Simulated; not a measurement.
Method: DFT PBE, scalar-relativistic, plane waves, PAW. All cells share a 420 eV cutoff and Γ-centred k meshes spaced at most about 0.3 Å⁻¹ (about 0.25 or finer for metals, 2π included). No spin polarisation.

All energies are static (0 K, no zero-point motion).

Compare these two cells of TeS2F2, each relaxed at this level.

1.

```
Te S F
1.0
     4.19836    0.00000    0.00000
    -2.09918    3.63589    0.00000
     0.00000    0.00000    8.41376
Te S F
1 2 2
Direct
  0.00000 0.00000 0.00000
  0.00000 0.00000 0.26145
  0.00000 0.00000 0.73855
  0.33333 0.66667 0.00000
  0.66667 0.33333 0.00000
```

2.

```
Te S F
1.0
     3.86468    0.00000    0.00000
     0.00000    3.86468    0.00000
     0.00000    0.00000    5.37887
Te S F
1 2 2
Direct
  0.00000 0.00000 0.00000
  0.50000 0.50000 0.79960
  0.50000 0.50000 0.20040
  0.50000 0.00000 0.50000
  0.00000 0.50000 0.50000
```

Question: Which form is favoured at zero pressure, and by what margin per atom?

Answer: Cell 1 is lower, by 0.34 eV/atom. Cell 1 has space group P6/mmm (No. 191), 25.7 Å³/atom and a gap of 0.35 eV on its mesh; cell 2 has space group P4/mmm (No. 123), 16.1 Å³/atom and no gap. The shortest distance is 2.20 Å (Te–S) in cell 1 and 2.16 Å (S–S) in cell 2. Cell 2 holds S–S pairs (shortest 2.16 Å); in cell 1 the shortest S–S distance is 4.01 Å. In cell 1, Te is surrounded by 2 S at 2.20 Å and 6 F at 2.42 Å; around S lies 1 Te at 2.20 Å; around F lie 3 Te at 2.42 Å and 3 F at 2.42 Å. In cell 2, Te is surrounded by 8 S at 2.94 Å and 8 F at 3.31 Å; around S lie 1 S at 2.16 Å, 4 F at 2.52 Å and 4 Te at 2.94 Å; F is surrounded by 4 S at 2.52 Å, 4 F at 2.73 Å and 4 Te at 3.31 Å (long contacts). Both come from invented guesses.

Weakly bound directions are ill-defined at this level, which has no dispersion term (P6/mmm, P4/mmm), and this can change margins and order among such cells. These runs have no spin–orbit coupling, which can matter for Te. Kohn–Sham gaps at this level usually fall short of measured ones. The missing spin–orbit coupling can work the other way here. Cells relaxed within their symmetry can be saddle points.
